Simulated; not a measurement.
# Calculated with an electronic-structure code: FeNi$_{2}$, settings compared

Launch command:

```bash
dft run input.yaml --threads 1 --pin off --max-ram 2560MiB --backend cpu --events-out ev --progress --plain --runs-dir out
```

Input:

```yaml
crystal:
  lattice:
    - [0.0, 3.171391, 3.171391]
    - [3.171391, 0.0, 3.171391]
    - [3.171391, 3.171391, 0.0]
  atoms:
    - { symbol: Ni, position: [0.625, 0.625, 0.625] }
    - { symbol: Ni, position: [0.125, 0.625, 0.625] }
    - { symbol: Ni, position: [0.625, 0.625, 0.125] }
    - { symbol: Ni, position: [0.625, 0.125, 0.625] }
    - { symbol: Fe, position: [0.0, 0.0, 0.0] }
    - { symbol: Fe, position: [0.25, 0.25, 0.25] }
  symmetry: { tolerance: 0.0003 }
kpoints:
  mp_grid: { grid: [5, 5, 5], shift: [0, 0, 0] }
magnetization:
  spin_polarized: false
scf:
  occupations: { method: fermi_dirac }
hamiltonian:
  pseudopotentials: { kind: paw }
  xc: r2scan
basis:
  ecutwfc: 500
output:
  forces: true
  stress: true
  eigenvalues: true
relax:
  max_steps: 40
  cell: {}
```

Origin of the cell: a known structure type with other elements, at an estimated volume, so it need not be a known compound.

The smearing width isn't typed, so it takes its default of 0.1 eV.

Output of this run (shortened):

```
Pseudopotentials: kind: paw
Pseudopotential: Ni, paw, valence charge 18, recommended cutoff 500 eV (meta_gga), Ni.paw
Pseudopotential: Fe, paw, valence charge 16, recommended cutoff 500 eV (meta_gga), Fe.paw
Functional definition: r2SCAN
  exchange = r2scan_x(k0 = k0, k1 = k1, a1 = a1)
  correlation = r2scan_c
Crystal: 6 atoms, lattice volume = 63.794 Å³
Basis set: ecut = 500 eV, 1639 PW (Γ), exchange–correlation on 144×144×144 points (64 copies of the dense FFT grid, shifted against one another)
Bands: 63, of which v1, the nominal top of the filled ones, is band 52 counted from 1 (51 counted from 0)
Symmetry: 48 space group operations
Space group: Fd-3m (ITA 227), of the structure as read, at distance tolerance 1.2e-3 Å
[… 7 lines left out …]
Initial density: superposition of atomic densities (neutral atoms: chi_scale 0, normalization atom), corrected by the library's trained network
Functional: x = r2scan, c = r2scan; τ floored in thin density (d = 2e-4 eV/Å³)
SCF iter   1: F=—  HF=-32348.767072 eV  Δρ=7.11e-2  dr2=3.30e0  dr2_τ=2.37e-1  defer=3
SCF iter   2: F=—  HF=-32351.774559 eV  Δρ=3.84e-1  dr2=9.54e1  dr2_τ=7.72e-1  defer=10  recentre
SCF iter   3: F=—  HF=-32348.995529 eV  Δρ=2.84e-2  dr2=4.79e-1  dr2_τ=4.89e-3  defer=11
SCF iter   4: F=—  HF=-32348.980842 eV  Δρ=6.41e-3  dr2=1.47e-2  dr2_τ=1.27e-3  defer=11
SCF iter   5: F=—  HF=-32348.977905 eV  Δρ=3.38e-3  dr2=3.51e-3  dr2_τ=1.17e-4  defer=11
[… 3 lines left out …]
SCF iter   9: F=—  HF=-32348.978486 eV  Δρ=5.95e-4  dr2=2.26e-4  dr2_τ=1.78e-6  defer=11
SCF iter  10: F=—  HF=-32348.978470 eV  Δρ=3.92e-4  dr2=1.02e-4  dr2_τ=8.32e-7  defer=11
SCF iter  11: F=—  HF=-32348.978451 eV  Δρ=1.88e-5  dr2=2.12e-7  dr2_τ=4.28e-9  defer=11
SCF iter  12: F=—  HF=-32348.978473 eV  Δρ=1.24e-5  dr2=9.52e-8  dr2_τ=8.25e-10
SCF iter  13: F=-32348.978473 eV  HF=-32348.978473 eV  Δρ=4.61e-6  dr2=7.45e-9  dr2_τ=1.14e-10
relax step   1: F+E_penalty+E_count = -32348.978473 eV  Δ(F+E_penalty+E_count) = +0.000e0 eV  max|allowed force component| = 2.506e-18 eV/Å  Δτ_max = 0.0000 Å  P = +2.512 GPa  Ω = 63.794 Å³ […]
relax step   2: F+E_penalty+E_count = -32348.982150 eV  Δ(F+E_penalty+E_count) = -3.677e-3 eV  max|allowed force component| = 2.197e-17 eV/Å  Δτ_max = 0.0000 Å  P = +1.117 GPa  Ω = 64.159 Å³ […]
relax step   3: F+E_penalty+E_count = -32348.982835 eV  Δ(F+E_penalty+E_count) = -6.843e-4 eV  max|allowed force component| = 1.359e-17 eV/Å  Δτ_max = 0.0000 Å  P = +0.023 GPa  Ω = 64.455 Å³ […]
relax step   4: F+E_penalty+E_count = -32348.983537 eV  Δ(F+E_penalty+E_count) = -7.023e-4 eV  max|allowed force component| = 9.252e-18 eV/Å  Δτ_max = 0.0000 Å  P = +0.038 GPa  Ω = 64.455 Å³  stress off target by 3.76e-2 GPa […]
SCF 4 converged in 9 iterations: F = -32348.983537 eV  dr2 = 3.02e-11
basis re-selected at this cell: Δ(F+E_penalty+E_count) = -7.023e-4 eV, ΔP = +0.015 GPa vs the last step (what re-selecting the basis moved, of the pressure what is left beyond the Pulay corre […]
SCF converged after 9 iterations
Free energy (F): -32348.983537 eV
Harris-Foulkes:  -32348.983537 eV  (|F-HF|=2.91e-11)
Internal energy: -32348.461589 eV  (E = F + TS)
E sigma→0 (E₀):  -32348.722563 eV
Entropy (-TS):   -0.521948 eV (-86.991 meV/atom)
Fermi energy:    18.763999 eV
--- Per-component energies (eV) ---
  E_band       = -1651.047115
  E_kinetic    = 1834.183005
  E_local      = -18255.589949  (includes V_loc(G=0)·N_el)
  E_nonlocal   = 2998.858914
  E_hartree    = 7694.731798
  E_xc         = -543.418040
  E_vxc        = -807.176677  (∫ρ·V_xc dr)
  E_paw        = -9324.937374  (= ΣΔE_a)
  E_vpaw       = -2870.139298  (= ΣTr[D̂ρ^β])
  E_aug_tail   = 0.001443  (compensation charges beyond the density's cutoff)
  E_vtau       = 59.351812  (kinetic-family band-sum trace: ∫τ·v_τ [+ j·A + Jᵃ·Aᵃ] dr)
  E_ewald      = -16750.512163
  E_core_change = -1.779224  (= ΣΔE_core)
  E_smearing   = -0.521948  (= −TS)
  Σ components = -32348.983537   (vs F -32348.983537, Δ=0.00e0)
--- Forces (eV/Å), atoms counted from 1 ---
  atom   1  Ni    -0.000000     0.000000    -0.000000
  atom   2  Ni    -0.000000    -0.000000    -0.000000
  atom   3  Ni    -0.000000     0.000000    -0.000000
  atom   4  Ni    -0.000000     0.000000    -0.000000
  atom   5  Fe     0.000000    -0.000000    -0.000000
  atom   6  Fe    -0.000000     0.000000     0.000000
  max |Σ_I F_I| component: 4.92e-18 eV/Å
--- Stress (GPa, compression-positive) ---
        0.037593       0.000000       0.000000
        0.000000       0.037593       0.000000
        0.000000       0.000000       0.037593
  P = ⅓ Tr σ = 0.0376 GPa (0.376 kbar)
--- Relaxed structure (3 steps of the walk, 3 accepted, 1 SCFs on fresh bases) ---
  F+E_penalty+E_count = -32348.983537 eV   max|allowed force component| = 9.252e-18 eV/Å   (the final SCF, on the basis selected at the relaxed cell)
  cell:  # Å, volume = 64.4545 Å³
    - [0.0, 3.182300, 3.182300]
    - [3.182300, 0.0, 3.182300]
    - [3.182300, 3.182300, 0.0]
  atoms:
    - { symbol: Ni, position: [0.625000, 0.625000, 0.625000] }
    - { symbol: Ni, position: [0.125, 0.625000, 0.625000] }
    - { symbol: Ni, position: [0.625000, 0.625000, 0.125] }
    - { symbol: Ni, position: [0.625000, 0.125, 0.625000] }
    - { symbol: Fe, position: [0.0, 0.0, 0.0] }
    - { symbol: Fe, position: [0.250000, 0.250000, 0.250000] }
```

The same input was run again with these changes:

1. `hamiltonian.hubbard` default → { sites: [{ species: Fe, l: d, u_eff: 2.0 }], double_counting: amf }; `scf.occupations.method` fermi_dirac → gaussian; `scf.occupations.width` default → 0.025
2. `basis.ecutwfc` 500 → "450 eV"; `basis.xc_grid` default → 3
3. `basis.ecutwfc` 500 → "14.7 Ry"; `kpoints.mp_grid.shift` [0, 0, 0] → [0.5, 0.5, 0.5]
4. `magnetization` { spin_polarized: false } → default; `crystal.atoms[0].spin` default → 2.0; `scf.max_iter` default → 60; typed moments: Ni1 2

```json
{"run": "base", "end": "converged", "SCF iterations": "40", "volume (Å³/atom)": "10.74", "max force component (eV/Å)": "0.000", "moment (μB)": "–", "ΔE(σ→0) (meV/atom)": "0"}
{"run": "1", "end": "converged", "SCF iterations": "73", "volume (Å³/atom)": "11.06", "max force component (eV/Å)": "0.000", "moment (μB)": "–", "ΔE(σ→0) (meV/atom)": "–"}
{"run": "2", "end": "converged", "SCF iterations": "38", "volume (Å³/atom)": "10.74", "max force component (eV/Å)": "0.000", "moment (μB)": "–", "ΔE(σ→0) (meV/atom)": "2.86"}
{"run": "3", "end": "relaxation steps ran out", "SCF iterations": "403", "volume (Å³/atom)": "–", "max force component (eV/Å)": "–", "moment (μB)": "–", "ΔE(σ→0) (meV/atom)": "–"}
{"run": "4", "end": "input refused", "SCF iterations": "0", "volume (Å³/atom)": "–", "max force component (eV/Å)": "–", "moment (μB)": "–", "ΔE(σ→0) (meV/atom)": "–"}
```

Energies are compared only where functional, datasets, charge and starting cell are the same.

Caveats of the base run: no spin polarisation, so a magnetic state may lie lower; the k mesh is coarse if the cell is a metal; the relaxation held the start's symmetry, so the end may be a saddle point.

Run 2: the cutoff lies below the datasets' advice.

Time of the base run: 41 s on 1 thread of Arm Neoverse V1, on a shared host, peak memory 0.57 GiB, from the program's own first density.
